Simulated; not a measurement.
# CsCl: a single-point run

The task is a single-point run on CsCl. The structure is shown as the input types it.

Program: an electronic-structure code. Level of theory: density functional or hybrid calculation with the settings of its input, plane waves (as first typed). These are calculated values, not measurements.

4 further runs of the same task are left out: 4 that didn't finish.

### Step 1. The starting structure

It takes space group Pm-3m (No. 221, cubic). Conventional cell: a = 4.141 Å, b = 4.141 Å, c = 4.141 Å, α = 90.00°, β = 90.00°, γ = 90.00°. Cs (site symmetry m-3m) is surrounded by 8 Cl at 3.59 Å. Cl (site symmetry m-3m) is surrounded by 8 Cs at 3.59 Å.

Structure file:

```cif
data_structure
_symmetry_space_group_name_H-M 'P 1'
_symmetry_Int_Tables_number 1
_cell_length_a 4.1407
_cell_length_b 4.1407
_cell_length_c 4.1407
_cell_angle_alpha 90.000
_cell_angle_beta 90.000
_cell_angle_gamma 90.000
_cell_volume 70.99
loop_
_atom_site_label
_atom_site_type_symbol
_atom_site_fract_x
_atom_site_fract_y
_atom_site_fract_z
_atom_site_occupancy
Cs1 Cs 0.00000 0.00000 0.00000 1
Cl1 Cl 0.50000 0.50000 0.50000 1
```

### Step 2. Input and run

input.yaml reads:

```yaml
crystal:
  lattice:
    - [4.1406758806, 0.0, 0.0]
    - [0.0, 4.1406758806, 0.0]
    - [0.0, 0.0, 4.1406758806]
  atoms:
    - { symbol: Cs, position: [0.0, 0.0, 0.0] }
    - { symbol: Cl, position: [0.5, 0.5, 0.5] }
kpoints:
  mp_grid: { grid: [4, 4, 4] }
hamiltonian:
  xc: pbe
scf:
  occupations: { method: fixed }
  n_extra_bands: 4
  max_iter: 91
output:
  forces: true
  stress: true
  eigenvalues: true
basis:
  ecutwfc: 40
```

On the command line:

```bash
$ dft run input.yaml --threads 4 --pin off --max-ram 3686MiB --backend cpu --events-out ev --progress --plain --runs-dir out
```

What happens when this is run?

The program finished normally, with warnings (cutoff below recommended). Its log warns: «basis.ecutwfc = 40 eV is below the records' recommended 420 eV ...»

In the input, basis.ecutwfc is 40. The cutoff lies far under what these potentials need. The potentials' recommended cutoff is 420 eV.

The test: delete basis.ecutwfc (the default then holds).

Cost: of two timed runs behind this (inputs of 2 atoms), the shorter took 1.9 s of wall time and the longer 3 s, on 4 threads (processor not recorded). For example: PBE single point, 3 s. The program was a development build.
